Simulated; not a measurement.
Trial structure of Ta₃TiN₄, not yet relaxed:

```xyz
8
Lattice="3.3431 0.0000 0.0000 0.0000 3.3431 0.0000 0.0000 0.0000 9.4557" Properties=species:S:1:pos:R:3 pbc="T T T"
Ti    0.0000    0.0000    4.7278
Ta    0.0000    0.0000    0.0000
Ta    1.6715    1.6715    2.3639
Ta    1.6715    1.6715    7.0917
N     0.0000    0.0000    7.0917
N     1.6715    1.6715    0.0000
N     0.0000    0.0000    2.3639
N     1.6715    1.6715    4.7278
```

Level of theory: DFT PBE, scalar-relativistic, plane waves, PAW. Cutoff 420 eV; k points 6×6×2 on the computed 8-atom cell (Γ-centred); Gaussian smearing, width 0.10 eV; collinear spin from starting moments 1.0 0.0 0.0 0.0 0.0 0.0 0.0 0.0 μB.

Energies over the elements count from the elements' standard structures at the same level (N₂ as a molecule), with no fitted energy shifts.

**Question.** How far from equilibrium is it?

**Answer.** The pressure is -43.3 GPa (the mean over three directions, positive in compression), the largest force is 0.38 eV/Å, and the energy is −0.61 eV/atom against the elements. The shortest distance is 2.36 Å.

**Question.** How much does it gain on relaxing, and where does it end?

**Answer.** Relaxing gains about 0.47 eV/atom (the start's value is from the coarse mesh, so the gain is rough) in 13 ionic steps and ends at −1.07 eV/atom on the finer mesh. The symmetry stays P4/mmm (No. 123). The volume per atom shrinks by 20.4 %, from 13.2 to 10.5 Å³. The shortest distance goes from 2.36 Å (Ta–N and Ti–N) to 2.13 Å (Ta–N). Conventional cell: a = 3.100 Å, c = 8.749 Å. Ti has 6 N at 2.15–2.19 Å and 8 Ta at 3.06 Å; Ta on a site of symmetry 4/mmm has 6 N at 2.19–2.22 Å and 12 Ta at 3.10–3.14 Å; around N on a site of symmetry 4mm lie 1 Ti at 2.15 Å and 5 Ta at 2.19–2.22 Å; 3 more sites not described.

The last run used a 12×12×6 mesh (in the run's order of axes) for its 8-atom cell and Gaussian smearing of 0.10 eV. These runs have no spin–orbit coupling, which can matter for Ta. The relaxation can't lower the symmetry of the start. Symmetry constrained the relaxation, so the result can be a saddle point. Another cell of Ta3TiN4 relaxed alike but with spin, in P-6m2, lies 128 meV/atom lower, so this cell isn't the stable form at this level.

Wall times with 8 atoms in the input, where recorded: PBE single point, 42 s; PBE cell relaxation (3 runs), 2.7 to 10 min each. They ran on one thread of AMD EPYC (Zen 3). Launch command: `dft run input.yaml --threads 1 --pin off --max-ram 2560MiB --backend cpu --events-out ev --progress --plain --runs-dir out`. This isn't a like-for-like benchmark. The hosts were shared, and the program was a development build.
